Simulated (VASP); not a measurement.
TaS2, 3 atoms in the cell. The cell holds a sheet with vacuum, 3 atoms: a = 3.320 Å, b = 3.320 Å, c = 19.120 Å, α = 90.00°, β = 90.00°, γ = 120.00°. The cell was built by a generator and needn't be a form met in nature.

| Property | Result |
| --- | --- |
| Program | VASP 6.6.1 |
| Task | relaxation of cell and atoms |
| Functional | LDA |
| Potentials or basis | VASP PAW LDA potentials, release 64 (S, Ta_pv) |
| Cutoff | 600 eV |
| k mesh | 12 × 12 × 1 |
| Occupations | gaussian, width 0.08 eV |
| Spin | no spin polarisation |
| Dipole correction | no |
| Further INCAR settings | ALGO = Fast; EDIFF = 1e-07; IBRION = 2; EDIFFG = -0.005; NSW = 60; ISIF = 3 |

Potentials or basis: VASP PAW LDA potentials, release 64 (S, Ta_pv).

Launch:

```sh
$ cat potpaw_LDA.64/S/POTCAR potpaw_LDA.64/Ta_pv/POTCAR > POTCAR
$ mpirun -np 2 vasp_std > vasp.out
```

Hardware: 2 MPI ranks on Intel(R) Xeon(R) Platinum 8488C (Sapphire Rapids), with other jobs on the host.

Problem. How long does it take, and how much memory?

Solution. Wall time 2.5 min on 2 MPI ranks on Intel(R) Xeon(R) Platinum 8488C (Sapphire Rapids) (shared host), peak memory 0.32 GiB a rank. Counts: scf iterations 87, k points 19, ion steps 6.
